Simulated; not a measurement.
**MgZn₂O₃ polymorphs, one row open**

All numbers below come from an electronic-structure code, DFT PBE, scalar-relativistic, plane waves, PAW. All cells share a 420 eV cutoff and Γ-centred k meshes spaced at most about 0.3 Å⁻¹ (2π included). No spin polarisation.

Temperature and zero-point effects are left out. Rows are sorted by volume; energies count from the lowest form computed. Coordination counts O atoms around Mg and Zn (those within 1.25 times the shortest such distance or 1.15 times the sum of covalent radii). The table shows 6 of 7 forms computed.

```csv
row,form,source,atoms,coordination,V (Å³/atom),gap on mesh (eV),ΔE (meV/atom)
1,P-3m1,Materials Project,6,"Mg 6, Zn 6",10.0,1.74,84
2,Immm,invented,6,"Mg 6, Zn 6",10.0,1.56,81
3,I4/mmm,invented,6,"Mg 6, Zn 6",10.0,1.44,?
4,I-4m2,invented,6,"Mg 4, Zn 4",12.3,1.41,14
5,Cmc2_1,invented,12,"Mg 4, Zn 4",12.3,1.62,0
6,P3m1,invented,6,"Mg 4, Zn 4",12.3,1.24,15
```

The cell of row 3:

Space group I4/mmm (No. 139). a = 3.048 Å, b = 3.048 Å, c = 12.900 Å, α = 90.00°, β = 90.00°, γ = 90.00°
| atom | site | symmetry | x | y | z |
| --- | --- | --- | --- | --- | --- |
| Mg | 2a | 4/mmm | 0.0000 | 0.0000 | 0.0000 |
| Zn | 4e | 4mm | 0.0000 | 0.0000 | 0.3327 |
| O | 2b | 4/mmm | 0.5000 | 0.5000 | 0.0000 |
| O | 4e | 4mm | 0.5000 | 0.5000 | 0.3346 |

**Question.** How far above the lowest form does the open row lie?

**Answer.** 83 meV/atom, which puts it level, within the accuracy, with row 2 and level, within the accuracy, with row 1. Counting O atoms around Mg and Zn, row 3 has Mg 6, Zn 6 and the lowest form (row 5) has Mg 4, Zn 4.

The lowest form is an invented cell; the lowest one relaxed from a database has Mg and Zn ordered on rock salt sites, space group P-3m1 (No. 164) and lies 84 meV/atom higher.

Kohn–Sham gaps at this level usually fall short of measured ones. Cells relaxed within their symmetry can be saddle points. Some structure types and database cells were kept out of the candidates from the start, so a known form may be missing.
